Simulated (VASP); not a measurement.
Crystal: BPt.

```
B Pt
1.0
    -1.61132    1.61132    2.25163
     1.61132   -1.61132    2.25163
     1.61132    1.61132   -2.25163
B Pt
1 1
Cartesian
  0.0000 0.0000 2.2516
  0.0000 0.0000 0.0000
```

The cell was built by a generator and needn't be a form met in nature.

| Quantity | Value |
| --- | --- |
| Program | VASP 6.6.1 |
| Task | relaxation of cell and atoms |
| Functional | r2SCAN |
| Potentials or basis | VASP PAW PBE potentials, release 64 (B, Pt) |
| Cutoff | 600 eV |
| k mesh | 12 × 12 × 12 |
| Occupations | gaussian, width 0.05 eV |
| Spin | no spin polarisation |

At the start: pressure -3.0 GPa; volume 11.69 Å³/atom.

Question: Where does the relaxation end?

Answer: Over 7 steps the energy falls by 2.1 meV/atom and the volume is 11.55 Å³/atom (-1.3 %); space group Fm-3m (No. 225, to 0.05 Å).

The path:
```csv
step,energy change (eV),largest force (eV/Å),pressure (GPa),volume (Å³)
1,0.0000,0.0000,-2.96,23.38
2,0.0025,0.0000,4.98,22.66
3,-0.0035,0.0000,0.34,23.06
4,-0.0042,0.0000,0.16,23.08
5,-0.0042,0.0000,0.12,23.08
6,-0.0042,0.0000,-0.19,23.11
7,-0.0042,0.0000,0.02,23.09
```

Final structure:
```cif
data_structure
_symmetry_space_group_name_H-M 'P 1'
_symmetry_Int_Tables_number 1
_cell_length_a 3.1963
_cell_length_b 3.1963
_cell_length_c 3.1963
_cell_angle_alpha 119.999
_cell_angle_beta 119.999
_cell_angle_gamma 90.002
_cell_volume 23.09
loop_
_atom_site_label
_atom_site_type_symbol
_atom_site_fract_x
_atom_site_fract_y
_atom_site_fract_z
_atom_site_occupancy
B1 B 0.50000 0.50000 0.00000 1
Pt1 Pt 0.00000 0.00000 0.00000 1
```

Caveat: the PAW data sets were made with another functional, which shifts forces and pressure a little.

Timing: the r2SCAN cell relaxation behind this (2 atoms in its input) took 15 min on one MPI rank of Intel Xeon Platinum 8488C (Sapphire Rapids). The command was `mpirun -np 1 vasp_std > vasp.out`. The host was shared with other jobs.
